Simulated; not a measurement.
# Bi started on a Zn site in zincblende ZnSe, 64 atoms, charge +1

All numbers come from an electronic-structure code (PAW, plane waves, no spin–orbit coupling) at the single k point (¼, ¼, ¼) without its symmetry partners. The atoms were relaxed with PBEsol in a fixed cell; other functionals are single points on those atoms unless said otherwise. The valence top and gap of the host come from its small cell on a dense mesh, with the band extrema sought between the mesh points, lined up by the mean potential, PBEsol gap 1.24 eV, HSE06 gap 2.50 eV, r²SCAN gap 1.94 eV. The charge correction uses an assumed dielectric constant of 8.6.

Cell: a = 11.267 Å, b = 11.267 Å, c = 11.267 Å, α = 90.00°, β = 90.00°, γ = 90.00°.

Nearest atoms after relaxation, from the placed atom (for vacancies from the middle of the vacant sites): Se at 2.76 Å, Se at 2.78 Å, Se at 2.78 Å, Se at 2.78 Å.

Chemical potentials μ are those of reference phases of the elements at zero temperature by the same functional (the usual solids, diamond for C, grey Sn, and the molecules H2, N2, O2, F2, Cl2, Br2 and S8).

| functional | E(defect) − E(host) − Σ nμ + q·E_VBM (eV) | monopole (eV) | alignment (eV) | formation energy at E_F = VBM (eV) | moment (μB) | wall time, shared host |
| --- | --- | --- | --- | --- | --- | --- |
| PBEsol | 0.95 | 0.21 | 0.06 | 1.22 | 0 (no spin) | 4.9 s on NVIDIA GB200 (relaxation) |
| HSE06 | 1.16 | 0.21 | 0.07 | 1.44 | 0 (no spin) | 41 s on NVIDIA GB200 |
| r²SCAN | 1.26 | 0.21 | 0.07 | 1.54 | 0 (no spin) | 5.2 s on NVIDIA GB200 |

(1) How does the monopole term follow by hand for this cubic cell?

HSE06 one-electron levels near the gap (the ten most localised at most), from the host's valence top, not corrected for the charge's images:

```
level (eV)  spin  filling  atoms sharing it  element of the atom with most weight
     -0.06  both     2.00              47.6                                spread
     -0.06  both     2.00              47.6                                spread
      0.33  both     2.00               9.1                                    Se
```

r²SCAN one-electron levels near the gap (the ten most localised at most), from the host's valence top, not corrected for the charge's images:

| level (eV) | spin | filling | atoms sharing it | element of the atom with most weight |
| --- | --- | --- | --- | --- |
| -0.04 | both | 2.00 | 49.3 | spread |
| -0.04 | both | 2.00 | 49.3 | spread |
| 0.19 | both | 2.00 | 9.5 | Se |

All elements are taken at their own reference at once; growth conditions shift these energies, within the limits that competing phases set.

One k point and a cell of this size can leave errors of several tenths of an eV in such numbers.

Results:

(1) q²·α·e²/(4πε₀)/(2εL) with the Madelung constant α = 2.837 and e²/4πε₀ = 14.40 eV·Å: 1 × 2.837 × 14.40 / (2 × 8.6 × 11.267) = 0.21 eV.
